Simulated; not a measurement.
Input

```yaml
crystal:
  lattice:
    - [2.9231388353, 0.0, 0.0]
    - [-1.4615694176, 2.5315124901, 0.0]
    - [0.0, 0.0, 4.7679008427]
  atoms:
    - { symbol: Li, position: [0.3333333333, 0.6666666667, 0.25] }
    - { symbol: Li, position: [0.6666666667, 0.3333333333, 0.75] }
hamiltonian:
  xc: blyp
  pseudopotentials:
    kind: paw
    paw:
      Li: "pseudopotentials/Li.paw"
basis:
  ecutwfc: 420
  fft_grid_basis: typed
kpoints:
  mp_grid: { grid: [13, 13, 7], shift: [0, 0, 0] }
magnetization:
  spin_polarized: false
scf:
  occupations: { method: fermi_dirac, width: 0.1 }
  lower_state_search: "off"
output:
  stress: true
  write_density: true
  write_potential: true
  elf: true
  volumetric_format: npy
```

and its output:

```
Engine: dft, x86_64-unknown-linux-gnu
Pseudopotentials: kind: paw
Pseudopotential: Li, paw, valence charge 3, recommended cutoff 420 eV (normal) 
Functional definition: BLYP
  parameter beta = 0.0042
  parameter a = 0.04918
  parameter b = 0.132
  parameter c = 0.2533
  parameter d = 0.349
  exchange = b88_x(beta = beta)
  correlation = lyp_c(a = a, b = b, c = c, d = d)
Crystal: 2 atoms, lattice volume = 35.282 Å³
Basis set: ecut = 420 eV, 699 PW (Γ), exchange–correlation on 40×40×64 points (8 copies of the dense FFT grid, shifted against one another)
Bands: 7, of which v1, the nominal top of the filled ones, is band 3 counted from 1 (2 counted from 0)
Symmetry: 24 space group operations
Space group: P63/mmc (ITA 194), of the structure as read, at distance tolerance 3.3e-5 Å
k-points: 84 of 1183
Non-local potential: Li, projectors of the file, l = 0: 3, l = 1: 2, l = 2: 1
PAW form: soft (Blöchl's): semilocal exchange-correlation on the pseudo side does not see the compensation charge
PAW one-centre angular grid: Li, 110 points (default); XC on 96 Gauss nodes
Initial density: superposition of atomic densities (neutral atoms: chi_scale 0, normalization atom), corrected by the library's trained network
Initial wavefunctions: pseudopotential atomic-orbital guess
Functional: x = b88, c = lyp
SCF iter   1: F=—  HF=-409.862993 eV  |F-HF|=—  |Δ(HF+E_count)|=         —  Δρ=7.45e-4  dr2=1.86e-4  ethr=1.77e-3  ⟨swp⟩=4.1  Hψ=4098  notcnv=0
SCF iter   2: F=—  HF=-409.863025 eV  |F-HF|=—  |Δ(HF+E_count)|=   3.23e-5  Δρ=4.71e-4  dr2=7.78e-5  ethr=3.09e-6  ⟨swp⟩=2.6  Hψ=1539  notcnv=0
SCF iter   3: F=—  HF=-409.863127 eV  |F-HF|=—  |Δ(HF+E_count)|=   1.02e-4  Δρ=8.19e-5  dr2=2.24e-6  ethr=1.30e-6  ⟨swp⟩=2.0  Hψ=851  notcnv=0
iter 4 did not close the SCF: its close was put off for the readings that it lacked (scf_convergence_deferred on its scf_iter line)
SCF iter   4: F=-409.863133 eV  HF=-409.863133 eV  |F-HF|=9.93e-8  |Δ(HF+E_count)|=   5.97e-6  Δρ=1.07e-5  dr2=4.93e-8  ethr=3.73e-8  ⟨swp⟩=2.6  Hψ=829  notcnv=0
iter 5 did not close the SCF: its close was put off for the readings that it lacked (scf_convergence_deferred on its scf_iter line)
SCF iter   5: F=-409.863133 eV  HF=-409.863133 eV  |F-HF|=4.60e-10  |Δ(HF+E_count)|=   1.33e-7  Δρ=7.99e-7  dr2=1.37e-10  ethr=8.22e-10  ⟨swp⟩=1.9  Hψ=707  notcnv=0
SCF iter   6: F=-409.863133 eV  HF=-409.863133 eV  |F-HF|=5.85e-12  |Δ(HF+E_count)|=  5.53e-10  Δρ=5.62e-8  dr2=9.46e-13  ethr=2.29e-12  ⟨swp⟩=2.9  Hψ=2098  notcnv=0
SCF 1 converged in 6 iterations: F = -409.863133 eV  dr2 = 9.46e-13
SCF converged after 6 iterations
Free energy (F): -409.863133 eV
Harris-Foulkes:  -409.863133 eV  (|F-HF|=5.85e-12)
Internal energy: -409.829543 eV  (E = F + TS)
E sigma→0 (E₀):  -409.846338 eV
Entropy (-TS):   -0.033590 eV (-16.795 meV/atom)
Fermi energy:    1.902240 eV
--- Per-component energies (eV) ---
  E_band       = -179.294357
  E_kinetic    = 43.541034
  E_local      = -255.967259  (includes V_loc(G=0)·N_el)
  E_nonlocal   = -66.348376
  E_hartree    = 75.876255
  E_xc         = -19.800866
  E_vxc        = -25.691795  (∫ρ·V_xc dr)
  E_paw        = -43.347393  (= ΣΔE_a)
  E_vpaw       = -26.580517  (= ΣTr[D̂ρ^β])
  E_aug_tail   = 0.000045  (compensation charges beyond the density's cutoff)
  E_ewald      = -143.782982
  E_smearing   = -0.033590  (= −TS)
  E_closure    = -0.000000  (closes the sum)
  Σ components = -409.863133   (vs F -409.863133, Δ=0.00e0)
--- Stress (GPa, compression-positive) ---
        2.078476      -0.000000      -0.000000
       -0.000000       2.078476      -0.000000
       -0.000000      -0.000000       2.373460
  P = ⅓ Tr σ = 2.1768 GPa (21.768 kbar)
--- Band table (eV; the first three rows and the last of 84) ---
  k-point 0: bands = ["-45.0918", "-45.0620", "-1.8031", "1.8318", "5.3353", "15.3991", "15.3991"]
  k-point 1: bands = ["-45.0903", "-45.0635", "-1.7082", "1.3719", "6.0355", "15.4948", "15.4948"]
  k-point 2: bands = ["-45.0862", "-45.0676", "-1.4234", "0.5185", "7.6045", "14.2087", "15.7679"]
  k-point 83: bands = ["-45.0555", "-45.0549", "3.6445", "4.0266", "4.9743", "5.6112", "8.9555"]
```

Launched by

```sh
dft run input.yaml --threads 2 --pin off --max-ram 5120MiB --backend cpu --events-out ev --progress --plain --runs-dir out
```

On 2 threads of Intel(R) Xeon(R) 6975P-C (Granite Rapids) (shared host) this took about 0.45 s of wall time and 0.79 s of CPU time.
